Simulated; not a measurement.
All numbers below come from an electronic-structure code, DFT PBE, scalar-relativistic, plane waves, PAW. All cells share a 420 eV cutoff and Γ-centred k meshes spaced at most about 0.3 Å⁻¹ (about 0.25 or finer for metals, 2π included). No spin polarisation.

These are static total energies at zero pressure.

Question: Order these relaxed structures of ZnCd2Te3 by energy, lowest first, with the energy over the lowest of them.
A.

```
Zn Cd Te
1.0
     3.75648    2.16881    3.55132
    -3.75648    2.16881    3.55132
     0.00000   -4.33761    3.55132
Zn Cd Te
1 2 3
Direct
  0.50000 0.50000 0.50000
  0.12854 0.12854 0.12854
  0.87146 0.87146 0.87146
  0.00000 0.50000 0.50000
  0.50000 0.50000 0.00000
  0.50000 0.00000 0.50000
```

B.

```
Zn Cd Te
1.0
     4.90993    0.00000    0.00000
    -2.45497    4.25212    0.00000
     0.00000    0.00000   11.00048
Zn Cd Te
1 2 3
Direct
  0.00000 0.00000 0.00000
  0.33333 0.66667 0.00000
  0.66667 0.33333 0.00000
  0.00000 0.00000 0.24563
  0.00000 0.00000 0.75437
  0.00000 0.00000 0.50000
```

Answer: A (0 meV/atom), B (236 meV/atom). Forms: A R-3m; B P6/mmm. Counting Te atoms around Cd and Zn (those within 1.25 times the shortest such distance or 1.15 times the sum of covalent radii, 1.27 where that leaves under three; the shortest distance is added where it exceeds 1.18 times the sum of covalent radii): A has Zn 6, Cd 3; B has Zn 2, Cd 6 from 3.9 Å. B holds Te–Te units of three or more atoms (shortest 2.80 Å); in A the shortest Te–Te distance is 3.76 Å. Both come from invented guesses. The lowest form computed isn't among them: it has Zn and Cd ordered on zinc blende sites, space group Cc (No. 9), 33.8 Å³/atom and lies 0.51 eV/atom below the best shown. Even the lowest of the cells shown lies +0.05 eV/atom against the elements.

These runs have no spin–orbit coupling, which can matter for Te. Cells relaxed within their symmetry can be saddle points. Some types were kept out of the candidates beforehand, so the set may lack a known form.
